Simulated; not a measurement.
Structure search: one Ti6Mo candidate

The calculation used an electronic-structure code, DFT PBE, scalar-relativistic, plane waves, PAW. Cutoff 420 eV, Gaussian smearing, Γ-centred meshes. Cell and atoms relax first on a coarse mesh, the cell is then made exact in the group found at 0.06 to 0.08 Å, and last on a converged mesh; the steps can't lower the symmetry of their start. No spin polarisation.

The guess for Ti6Mo was made by a generator: random cell by space group and Wyckoff sites (P4mm, No. 99). The dimensions are guesses.

```cif
data_structure
_symmetry_space_group_name_H-M 'P 1'
_symmetry_Int_Tables_number 1
_cell_length_a 4.8172
_cell_length_b 4.8172
_cell_length_c 4.5130
_cell_angle_alpha 90.000
_cell_angle_beta 90.000
_cell_angle_gamma 90.000
_cell_volume 104.73
loop_
_atom_site_label
_atom_site_type_symbol
_atom_site_fract_x
_atom_site_fract_y
_atom_site_fract_z
_atom_site_occupancy
Ti1 Ti 0.50000 0.00000 0.65511 1
Ti2 Ti 0.00000 0.50000 0.65511 1
Ti3 Ti 0.27479 0.27479 0.23886 1
Ti4 Ti 0.72521 0.72521 0.23886 1
Ti5 Ti 0.72521 0.27479 0.23886 1
Ti6 Ti 0.27479 0.72521 0.23886 1
Mo1 Mo 0.00000 0.00000 0.45099 1
```

Energies over the elements count from the elements' standard structures at the same level, with no fitted energy shifts.

**Question.** Where does the relaxation end?

**Answer.** The symmetry goes from P4mm (No. 99) to P4/mmm (No. 123). The volume per atom grows by 23.7 %, from 15.0 to 18.5 Å³. The shortest distance goes from 2.10 Å (Ti–Mo) to 2.58 Å (Ti–Ti). The end is written in a standard setting, so origin, axes and order of atoms can differ from the start's. Conventional cell: a = 5.308 Å, c = 4.598 Å. Around Ti on a site of symmetry mmm lie 2 Mo at 2.65 Å and 8 Ti at 2.97 Å; Ti on a site of symmetry m2m is surrounded by 4 Ti at 2.58–2.73 Å, 2 Mo at 2.94 Å and 4 Ti at 2.97 Å; around Mo lie 4 Ti at 2.65 Å and 8 Ti at 2.94 Å.

```yaml
crystal:
  lattice:
    - [5.30810, 0.00000, 0.00000]
    - [0.00000, 5.30810, 0.00000]
    - [0.00000, 0.00000, 4.59769]
  atoms:
    - { symbol: Ti, position: [0.50000, 0.00000, 0.50000] }
    - { symbol: Ti, position: [0.00000, 0.50000, 0.50000] }
    - { symbol: Ti, position: [0.24313, 0.24313, 0.00000] }
    - { symbol: Ti, position: [0.75687, 0.75687, 0.00000] }
    - { symbol: Ti, position: [0.75687, 0.24313, 0.00000] }
    - { symbol: Ti, position: [0.24313, 0.75687, 0.00000] }
    - { symbol: Mo, position: [0.00000, 0.00000, 0.50000] }
```

**Question.** How does it come out in energy, and is it a metal?

**Answer.** The energy over the elements is +0.36 eV/atom and the gap on the 6×6×8 mesh of the 7-atom cell is 0 eV (a metal).

It can't be a ground state, since the elements alone are lower.

The last run used Gaussian smearing of 0.10 eV. The cell is a metal run without spin; a magnetic state may lie lower. A later test with randomly moved atoms led to a structure 122 meV/atom lower, so this end is a saddle point or a shallow minimum. Another cell of the same search, in Cmcm, lies 250 meV/atom lower, so this cell isn't the stable form at this level.

Wall-clock times, where recorded: PBE single point (7 atoms), 19 s on one thread; PBE cell relaxation (3 runs, 7 to 14 atoms), 46 to 82 s each on 1 to 4 threads. They ran on Intel Xeon 6975P-C (Granite Rapids). Launch command of the longest: `dft run input.yaml --threads 4 --pin off --max-ram 10240MiB --backend cpu --events-out ev --progress --plain --runs-dir out`. This isn't a like-for-like benchmark. The hosts were shared with other jobs. The program was a development build.
